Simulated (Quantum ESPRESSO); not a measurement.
# SrO, rock salt type, strained in the (001) plane, stepped through biaxial strain in the plane, part 5 of 6

What law, if any, do the results for SrO, rock salt type, strained in the (001) plane follow against biaxial strain in the plane?

Quantum ESPRESSO 7.5; plane-wave DFT, PBE, GBRV ultrasoft pseudopotentials.

So far. Step 6 (Variable-cell relaxation, -3 %):  The last row is no step: it is a fresh SCF in the final cell with a new plane-wave basis, -1 meV from the row before.

## 9. Variable-cell relaxation, 3 %

Input file m7.relax.in:

```
&control
  prefix = 'm7.relax'
  outdir = './out'
  pseudo_dir = './pseudo'
  nstep = 40
  forc_conv_thr = 0.001
  calculation = 'vc-relax'
/
&system
  ibrav = 0
  nat = 4
  ntyp = 2
  ecutwfc = 50
  ecutrho = 250
  occupations = 'fixed'
/
&electrons
  conv_thr = 1e-10
  mixing_beta = 0.6
  electron_maxstep = 120
/
&ions
/
&cell
  cell_dofree = 'z'
  press_conv_thr = 0.3
/
ATOMIC_SPECIES
  Sr  87.6200  sr_pbe_v1.uspp.F.UPF
  O   15.9990  o_pbe_v1.2.uspp.F.UPF
CELL_PARAMETERS angstrom
  3.78306248703000 0.00000000000000 0.00000000000000
  0.00000000000000 3.78306248703000 0.00000000000000
  0.00000000000000 0.00000000000000 5.19422512900000
ATOMIC_POSITIONS crystal
  Sr  0.000000000000 0.000000000000 0.000000000000
  O   0.500000000000 0.500000000000 0.000000000000
  Sr  0.500000000000 0.500000000000 0.500000000000
  O   0.000000000000 0.000000000000 0.500000000000
K_POINTS automatic
  6 6 6 0 0 0
```

On the command line:

```bash
$ OMP_NUM_THREADS=1 mpirun -n 4 pw.x -nk 4 -in m7.relax.in > m7.relax.out
```

What it wrote:

```text
[banner, memory and clock lines left out]
Program PWSCF v.7.5 starts
[...]
Message from routine setup:
[...]
number of electrons       =        32.00
     number of Kohn-Sham states=           16
     kinetic-energy cutoff     =      50.0000  Ry
     charge density cutoff     =     250.0000  Ry
[...]
number of k points=    40
[...]
Dense  grid:    33445 G-vectors     FFT dimensions: (  36,  36,  50)
[...]
negative rho (up, down):  1.228E-01 0.000E+00
     Starting wfcs are   34 randomized atomic wfcs
[...]
negative rho (up, down):  1.241E-01 0.000E+00
[...]
estimated scf accuracy    <       1.62523702 Ry
[...]
negative rho (up, down):  1.257E-01 0.000E+00
[...]
estimated scf accuracy    <       3.06402367 Ry
[...]
negative rho (up, down):  1.285E-01 0.000E+00
[...]
estimated scf accuracy    <       0.01523880 Ry
[...]
negative rho (up, down):  1.279E-01 0.000E+00
[...]
estimated scf accuracy    <       0.05183950 Ry
[...]
negative rho (up, down):  1.285E-01 0.000E+00
[...]
estimated scf accuracy    <       0.00433759 Ry
[...]
negative rho (up, down):  1.284E-01 0.000E+00
[...]
estimated scf accuracy    <       0.00079056 Ry
[...]
negative rho (up, down):  1.284E-01 0.000E+00
[...]
estimated scf accuracy    <       0.00023123 Ry
[...]
negative rho (up, down):  1.283E-01 0.000E+00
[...]
estimated scf accuracy    <       0.00009568 Ry
[...]
negative rho (up, down):  1.283E-01 0.000E+00
[...]
estimated scf accuracy    <       0.00001245 Ry
[...]
negative rho (up, down):  1.283E-01 0.000E+00
[...]
estimated scf accuracy    <       0.00000268 Ry
[...]
negative rho (up, down):  1.283E-01 0.000E+00
[...]
estimated scf accuracy    <          8.6E-09 Ry
[...]
negative rho (up, down):  1.283E-01 0.000E+00
[...]
estimated scf accuracy    <          2.4E-09 Ry
[...]
negative rho (up, down):  1.283E-01 0.000E+00
[...]
estimated scf accuracy    <          1.8E-10 Ry
[...]
negative rho (up, down):  1.283E-01 0.000E+00
[...]
estimated scf accuracy    <          3.0E-10 Ry
[...]
negative rho (up, down):  1.283E-01 0.000E+00
[...]
estimated scf accuracy    <          1.8E-10 Ry
[...]
negative rho (up, down):  1.283E-01 0.000E+00
[...]
highest occupied level (ev):     7.1623
!    total energy              =    -205.39638464 Ry
     estimated scf accuracy    <          7.3E-12 Ry
[...]
one-electron contribution =     -38.99525331 Ry
     hartree contribution      =      35.58432845 Ry
     xc contribution           =     -51.32994529 Ry
     ewald contribution        =    -150.65551449 Ry
     convergence has been achieved in  16 iterations
     negative rho (up, down):  1.283E-01 0.000E+00
[...]
Total force =     0.000000     Total SCF correction =     0.000000
[...]
negative rho (up, down):  1.283E-01 0.000E+00
[...]
negative rho (up, down):  1.284E-01 0.000E+00
[...]
negative rho (up, down):  1.284E-01 0.000E+00
[...]
estimated scf accuracy    <       0.00000746 Ry
[...]
negative rho (up, down):  1.284E-01 0.000E+00
[...]
estimated scf accuracy    <       0.00000179 Ry
[...]
negative rho (up, down):  1.284E-01 0.000E+00
[...]
estimated scf accuracy    <       0.00000073 Ry
[...]
negative rho (up, down):  1.284E-01 0.000E+00
[...]
estimated scf accuracy    <          9.0E-09 Ry
[...]
negative rho (up, down):  1.284E-01 0.000E+00
[...]
estimated scf accuracy    <       0.00000002 Ry
[...]
negative rho (up, down):  1.284E-01 0.000E+00
[...]
estimated scf accuracy    <          2.9E-09 Ry
[...]
negative rho (up, down):  1.284E-01 0.000E+00
[...]
highest occupied level (ev):     7.2172
!    total energy              =    -205.39673385 Ry
     estimated scf accuracy    <          4.0E-11 Ry
[...]
one-electron contribution =     -38.69108606 Ry
     hartree contribution      =      35.50074244 Ry
     xc contribution           =     -51.33923956 Ry
     ewald contribution        =    -150.86715067 Ry
     convergence has been achieved in   7 iterations
     negative rho (up, down):  1.284E-01 0.000E+00
[...]
Total force =     0.000000     Total SCF correction =     0.000000
[...]
negative rho (up, down):  1.284E-01 0.000E+00
[...]
negative rho (up, down):  1.284E-01 0.000E+00
[...]
negative rho (up, down):  1.284E-01 0.000E+00
[...]
estimated scf accuracy    <       0.00000905 Ry
[...]
negative rho (up, down):  1.284E-01 0.000E+00
[...]
estimated scf accuracy    <       0.00000190 Ry
[...]
negative rho (up, down):  1.284E-01 0.000E+00
[...]
estimated scf accuracy    <       0.00000097 Ry
[...]
negative rho (up, down):  1.284E-01 0.000E+00
[...]
estimated scf accuracy    <          8.0E-09 Ry
[...]
negative rho (up, down):  1.284E-01 0.000E+00
[...]
estimated scf accuracy    <       0.00000003 Ry
[...]
negative rho (up, down):  1.284E-01 0.000E+00
[...]
estimated scf accuracy    <          2.8E-09 Ry
[...]
negative rho (up, down):  1.284E-01 0.000E+00
[...]
estimated scf accuracy    <          6.4E-10 Ry
[...]
negative rho (up, down):  1.284E-01 0.000E+00
[...]
estimated scf accuracy    <          7.9E-12 Ry
[...]
negative rho (up, down):  1.284E-01 0.000E+00
[...]
estimated scf accuracy    <          1.3E-11 Ry
[...]
negative rho (up, down):  1.284E-01 0.000E+00
[...]
estimated scf accuracy    <          4.0E-12 Ry
[...]
negative rho (up, down):  1.284E-01 0.000E+00
[...]
highest occupied level (ev):     7.2788
!    total energy              =    -205.39699669 Ry
     estimated scf accuracy    <          6.7E-13 Ry
[...]
one-electron contribution =     -38.35892818 Ry
     hartree contribution      =      35.41092199 Ry
     xc contribution           =     -51.34974155 Ry
     ewald contribution        =    -151.09924896 Ry
     convergence has been achieved in  11 iterations
     negative rho (up, down):  1.284E-01 0.000E+00
[...]
Total force =     0.000000     Total SCF correction =     0.000000
[...]
negative rho (up, down):  1.284E-01 0.000E+00
[...]
negative rho (up, down):  1.285E-01 0.000E+00
[...]
negative rho (up, down):  1.285E-01 0.000E+00
[...]
estimated scf accuracy    <       0.00002063 Ry
[...]
negative rho (up, down):  1.284E-01 0.000E+00
[...]
estimated scf accuracy    <       0.00000377 Ry
[...]
negative rho (up, down):  1.284E-01 0.000E+00
[...]
estimated scf accuracy    <       0.00000198 Ry
[...]
negative rho (up, down):  1.285E-01 0.000E+00
[...]
estimated scf accuracy    <       0.00000001 Ry
[...]
negative rho (up, down):  1.285E-01 0.000E+00
[...]
estimated scf accuracy    <       0.00000005 Ry
[...]
negative rho (up, down):  1.285E-01 0.000E+00
[...]
estimated scf accuracy    <       0.00000001 Ry
[...]
negative rho (up, down):  1.285E-01 0.000E+00
[...]
estimated scf accuracy    <          9.1E-10 Ry
[...]
negative rho (up, down):  1.285E-01 0.000E+00
[...]
estimated scf accuracy    <          1.4E-10 Ry
[...]
negative rho (up, down):  1.285E-01 0.000E+00
[...]
estimated scf accuracy    <          2.4E-11 Ry
[...]
negative rho (up, down):  1.285E-01 0.000E+00
[...]
highest occupied level (ev):     7.3734
!    total energy              =    -205.39713410 Ry
     estimated scf accuracy    <          2.6E-14 Ry
[...]
one-electron contribution =     -37.86629157 Ry
     hartree contribution      =      35.28046462 Ry
     xc contribution           =     -51.36597811 Ry
     ewald contribution        =    -151.44532905 Ry
     convergence has been achieved in  10 iterations
     negative rho (up, down):  1.285E-01 0.000E+00
[...]
Total force =     0.000000     Total SCF correction =     0.000000
[...]
negative rho (up, down):  1.285E-01 0.000E+00
[...]
negative rho (up, down):  1.285E-01 0.000E+00
[...]
negative rho (up, down):  1.285E-01 0.000E+00
[...]
estimated scf accuracy    <       0.00000012 Ry
[...]
negative rho (up, down):  1.285E-01 0.000E+00
[...]
estimated scf accuracy    <       0.00000002 Ry
[...]
negative rho (up, down):  1.285E-01 0.000E+00
[...]
estimated scf accuracy    <       0.00000001 Ry
[...]
negative rho (up, down):  1.285E-01 0.000E+00
[...]
estimated scf accuracy    <          8.2E-11 Ry
[...]
negative rho (up, down):  1.285E-01 0.000E+00
[...]
estimated scf accuracy    <          4.2E-10 Ry
[...]
negative rho (up, down):  1.285E-01 0.000E+00
[...]
estimated scf accuracy    <          5.5E-11 Ry
[...]
negative rho (up, down):  1.285E-01 0.000E+00
[...]
highest occupied level (ev):     7.3660
!    total energy              =    -205.39713502 Ry
     estimated scf accuracy    <          3.7E-13 Ry
[...]
one-electron contribution =     -37.90425539 Ry
     hartree contribution      =      35.29039735 Ry
     xc contribution           =     -51.36469789 Ry
     ewald contribution        =    -151.41857909 Ry
     convergence has been achieved in   7 iterations
     negative rho (up, down):  1.285E-01 0.000E+00
[...]
Total force =     0.000000     Total SCF correction =     0.000000
[...]
negative rho (up, down):  1.285E-01 0.000E+00
[...]
number of electrons       =        32.00
     number of Kohn-Sham states=           16
     kinetic-energy cutoff     =      50.0000  Ry
     charge density cutoff     =     250.0000  Ry
[...]
number of k points=    40
[...]
Dense  grid:    32861 G-vectors     FFT dimensions: (  36,  36,  50)
[...]
negative rho (up, down):  1.230E-01 0.000E+00
     Starting wfcs are   34 randomized atomic wfcs
[...]
negative rho (up, down):  1.240E-01 0.000E+00
[...]
estimated scf accuracy    <       1.58167028 Ry
[...]
negative rho (up, down):  1.256E-01 0.000E+00
[...]
estimated scf accuracy    <       2.86405566 Ry
[...]
negative rho (up, down):  1.288E-01 0.000E+00
[...]
estimated scf accuracy    <       0.01434869 Ry
[...]
negative rho (up, down):  1.281E-01 0.000E+00
[...]
estimated scf accuracy    <       0.03911765 Ry
[...]
negative rho (up, down):  1.287E-01 0.000E+00
[...]
estimated scf accuracy    <       0.00341018 Ry
[...]
negative rho (up, down):  1.286E-01 0.000E+00
[...]
estimated scf accuracy    <       0.00118474 Ry
[...]
negative rho (up, down):  1.285E-01 0.000E+00
[...]
estimated scf accuracy    <       0.00019985 Ry
[...]
negative rho (up, down):  1.285E-01 0.000E+00
[...]
estimated scf accuracy    <       0.00004630 Ry
[...]
negative rho (up, down):  1.285E-01 0.000E+00
[...]
estimated scf accuracy    <       0.00000317 Ry
[...]
negative rho (up, down):  1.285E-01 0.000E+00
[...]
estimated scf accuracy    <       0.00000042 Ry
[...]
negative rho (up, down):  1.285E-01 0.000E+00
[...]
estimated scf accuracy    <       0.00000001 Ry
[...]
negative rho (up, down):  1.285E-01 0.000E+00
[...]
estimated scf accuracy    <       0.00000003 Ry
[...]
negative rho (up, down):  1.285E-01 0.000E+00
[...]
estimated scf accuracy    <          2.9E-09 Ry
[...]
negative rho (up, down):  1.285E-01 0.000E+00
[...]
estimated scf accuracy    <          1.3E-10 Ry
[...]
negative rho (up, down):  1.285E-01 0.000E+00
[...]
estimated scf accuracy    <          1.6E-10 Ry
[...]
negative rho (up, down):  1.285E-01 0.000E+00
[...]
highest occupied level (ev):     7.3660
!    total energy              =    -205.39708094 Ry
     estimated scf accuracy    <          3.1E-13 Ry
[...]
one-electron contribution =     -37.90415135 Ry
     hartree contribution      =      35.29032375 Ry
     xc contribution           =     -51.36467425 Ry
     ewald contribution        =    -151.41857909 Ry
     convergence has been achieved in  16 iterations
     negative rho (up, down):  1.285E-01 0.000E+00
[...]
Total force =     0.000000     Total SCF correction =     0.000000
[...]
negative rho (up, down):  1.285E-01 0.000E+00
[...]
```

The job ended after 57 s (4 MPI ranks of Arm Neoverse V2, shared host; peak memory 0.38 GiB).

The steps of the relaxation:

```csv
step,energy less that of the first step (eV),largest force (eV/Å),volume (Å³)
1,0.0000,0.0000,74.34
2,-0.0048,0.0000,74.01
3,-0.0083,0.0000,73.64
4,-0.0102,0.0000,73.09
5,-0.0102,0.0000,73.14
6,-0.0095,0.0000,73.14
```

```
conventional cell, symmetrised  before  after  change
                         a (Å)   3.783  3.783  -0.0 %
                         b (Å)   3.783  3.783  -0.0 %
                         c (Å)   5.194  5.110  -1.6 %
              volume (Å³/atom)   18.58  18.28  -1.6 %
```

Final coordinates:

```cif
data_structure
_symmetry_space_group_name_H-M 'P 1'
_symmetry_Int_Tables_number 1
_cell_length_a 3.7831
_cell_length_b 3.7831
_cell_length_c 5.1103
_cell_angle_alpha 90.000
_cell_angle_beta 90.000
_cell_angle_gamma 90.000
_cell_volume 73.14
loop_
_atom_site_label
_atom_site_type_symbol
_atom_site_fract_x
_atom_site_fract_y
_atom_site_fract_z
_atom_site_occupancy
Sr1 Sr 0.00000 0.00000 0.00000 1
O2 O 0.50000 0.50000 0.00000 1
Sr3 Sr 0.50000 0.50000 0.50000 1
O4 O 0.00000 0.00000 0.50000 1
```

 The last row is no step: it is a fresh SCF in the final cell with a new plane-wave basis, +1 meV from the row before.

Read from the output:

| Quantity | Value |
| --- | --- |
| free energy | -2794.5697 eV |
| valence top, on the run's zero | 7.366 eV |

## 10. SCF with pw.x, 3 %

Input file m7.scf.in:

```
&control
  prefix = 'm7.scf'
  outdir = './out'
  pseudo_dir = './pseudo'
  calculation = 'scf'
  tprnfor = .true.
/
&system
  ibrav = 0
  nat = 4
  ntyp = 2
  ecutwfc = 40
  ecutrho = 200
  occupations = 'fixed'
  nbnd = 20
/
&electrons
  conv_thr = 1e-09
  mixing_beta = 0.6
  electron_maxstep = 120
/
ATOMIC_SPECIES
  Sr  87.6200  sr_pbe_v1.uspp.F.UPF
  O   15.9990  o_pbe_v1.2.uspp.F.UPF
CELL_PARAMETERS angstrom
  3.78306248700000 0.00000000000000 0.00000000000000
  0.00000000000000 3.78306248700000 0.00000000000000
  0.00000000000000 0.00000000000000 5.11033270200000
ATOMIC_POSITIONS crystal
  Sr  0.000000000000 0.000000000000 0.000000000000
  O   0.500000000000 0.500000000000 0.000000000000
  Sr  0.500000000000 0.500000000000 0.500000000000
  O   0.000000000000 0.000000000000 0.500000000000
K_POINTS automatic
  6 6 6 0 0 0
```

On the command line:

```bash
$ OMP_NUM_THREADS=1 mpirun -n 4 pw.x -nk 4 -in m7.scf.in > m7.scf.out
```

What it wrote:

```text
[banner, memory and clock lines left out]
Program PWSCF v.7.5 starts
[...]
Message from routine setup:
[...]
number of electrons       =        32.00
     number of Kohn-Sham states=           20
     kinetic-energy cutoff     =      40.0000  Ry
     charge density cutoff     =     200.0000  Ry
[...]
number of k points=    40
[...]
Dense  grid:    23511 G-vectors     FFT dimensions: (  36,  36,  45)
[...]
negative rho (up, down):  1.236E-01 0.000E+00
     Starting wfcs are   34 randomized atomic wfcs
[...]
negative rho (up, down):  1.253E-01 0.000E+00
[...]
estimated scf accuracy    <       1.60604953 Ry
[...]
negative rho (up, down):  1.266E-01 0.000E+00
[...]
estimated scf accuracy    <       3.35049556 Ry
[...]
negative rho (up, down):  1.327E-01 0.000E+00
[...]
estimated scf accuracy    <       0.02834003 Ry
[...]
negative rho (up, down):  1.295E-01 0.000E+00
[...]
estimated scf accuracy    <       0.02855266 Ry
[...]
negative rho (up, down):  1.302E-01 0.000E+00
[...]
estimated scf accuracy    <       0.00265084 Ry
[...]
negative rho (up, down):  1.300E-01 0.000E+00
[...]
estimated scf accuracy    <       0.00138753 Ry
[...]
negative rho (up, down):  1.298E-01 0.000E+00
[...]
estimated scf accuracy    <       0.00056843 Ry
[...]
negative rho (up, down):  1.298E-01 0.000E+00
[...]
estimated scf accuracy    <       0.00001636 Ry
[...]
negative rho (up, down):  1.298E-01 0.000E+00
[...]
estimated scf accuracy    <       0.00000067 Ry
[...]
negative rho (up, down):  1.298E-01 0.000E+00
[...]
estimated scf accuracy    <       0.00000018 Ry
[...]
negative rho (up, down):  1.298E-01 0.000E+00
[...]
estimated scf accuracy    <          6.4E-09 Ry
[...]
negative rho (up, down):  1.298E-01 0.000E+00
[...]
highest occupied, lowest unoccupied level (ev):     7.3661   10.5154
!    total energy              =    -205.39639752 Ry
     estimated scf accuracy    <          9.0E-10 Ry
[...]
one-electron contribution =     -37.90291892 Ry
     hartree contribution      =      35.28939013 Ry
     xc contribution           =     -51.36428963 Ry
     ewald contribution        =    -151.41857910 Ry
     convergence has been achieved in  12 iterations
     negative rho (up, down):  1.298E-01 0.000E+00
[...]
Total force =     0.000000     Total SCF correction =     0.000000
[...]
```

It took 7.5 s on 4 MPI ranks; peak memory 0.31 GiB; 30 s of CPU time.

Read from the output:

```
free energy                          : -2794.5604 eV
conduction bottom, on the run's zero : 10.52 eV
gap by band count                    : 3.149 eV
```

## 11. Complex bands with pwcond.x, 3 %

Input file m7.cbs.in:

```
&inputcond
  outdir = './out'
  prefixl = 'm7.scf'
  band_file = 'm7.cbs'
  ikind = 0
  ewind = 4.0
  epsproj = 1e-05
  nz1 = 7
  energy0 = 5.55
  denergy = -0.15
/
3
  0.00000000 0.00000000 1.00000000
  0.50000000 0.00000000 1.00000000
  0.50000000 0.50000000 1.00000000
45
```

On the command line:

```bash
$ OMP_NUM_THREADS=1 mpirun -n 4 pwcond.x -in m7.cbs.in > m7.cbs.out
```

What it wrote:

```text
[banner, memory and clock lines left out]
Program PWCOND v.7.5 starts
[citation notice left out]

[...]
./out/m7.scf.save/

[...]
negative rho (up, down):  1.298E-01 0.000E+00
     Reading collected, re-writing distributed wavefunctions

===== INPUT FILE containing the left lead =====

     GEOMETRY:

     lattice parameter (alat)  =       7.1490  a.u.
     the volume                =     493.5519 (a.u.)^3
     the cross section         =      51.1075 (a.u.)^2
     l of the unit cell        =       1.3508 (alat)
[...]
Right moving states:
   k1(2pi/a)   k2(2pi/a)   E-Ef (eV)
  -0.3229021  -0.0000000  -0.9000000
  -0.3229786   0.0000000  -0.9000000
 Left moving states:
   k1(2pi/a)   k2(2pi/a)   E-Ef (eV)
   0.3229020  -0.0000000  -0.9000000
   0.3229786   0.0000000  -0.9000000

---  E-Ef =   -1.0500000  k =    0.5000000   0.5000000
---  ie =         45  ik =          3
 Nchannels of the left tip =            2
 Right moving states:
   k1(2pi/a)   k2(2pi/a)   E-Ef (eV)
  -0.3823414  -0.0000000  -1.0500000
  -0.3824498   0.0000000  -1.0500000
 Left moving states:
   k1(2pi/a)   k2(2pi/a)   E-Ef (eV)
   0.3823413  -0.0000000  -1.0500000
   0.3824498   0.0000000  -1.0500000

[...]
```

It took 51 s on 4 MPI ranks; peak memory 0.24 GiB.

K across = (0, 0) in the cell's reciprocal vectors; values within 0.0025 1/Å of each other count once, columns are sorted by size at each energy, a dash where no further value was kept. Table of Im kz of the slowest decaying states by energy, zero at the highest filled level of the SCF mesh:

```csv
energy (eV),decay 1 (Å⁻¹),decay 2 (Å⁻¹),decay 3 (Å⁻¹)
-1.05,0.7,1.11,1.30
-0.75,0.59,1.07,1.27
-0.60,0.509,1.05,1.25
-0.30,0.145,1.01,1.22
-0.15,0.202,0.418,0.992
0.00,0.013,0.242,0.301
0.15,0.109,0.274,0.395
0.30,0.149,0.3,0.449
0.60,0.198,0.341,0.511
0.75,0.215,0.358,0.531
1.05,0.239,0.386,0.556
1.20,0.247,0.398,0.563
1.50,0.258,0.418,0.572
1.65,0.261,0.427,0.574
1.95,0.261,0.442,0.573
2.10,0.258,0.449,0.569
2.40,0.246,0.46,0.482
2.55,0.236,0.432,0.465
2.85,0.205,0.306,0.472
3.00,0.181,0.217,0.476
3.30,0.092,0.481,0.52
3.45,0.483,0.509,0.675
3.75,0.486,0.63,0.933
3.90,0.473,0.487,0.609
4.20,0.443,0.488,0.571
4.35,0.427,0.487,0.554
4.65,0.39,0.486,0.522
4.80,0.368,0.485,0.508
5.10,0.319,0.481,0.926
5.25,0.29,0.47,0.479
5.55,0.217,0.446,0.473
```

(Part 5 of 6 ends here.)

[Logs are printed without paths, hosts, clocks, repeated set-up lines and the standing remarks that a program may print on its own settings, such as how far it seeks lower states.]

[Hosts, paths, dates, database ids (printed as entryN), source tags and the programs' standing remarks are cut or masked in the printed files.]

[Maps of the electrostatic potential energy from the unnamed code leave out the sawtooth potential of an applied field or a dipole correction, so their vacuum need not be flat; planar profiles and work functions include it.]
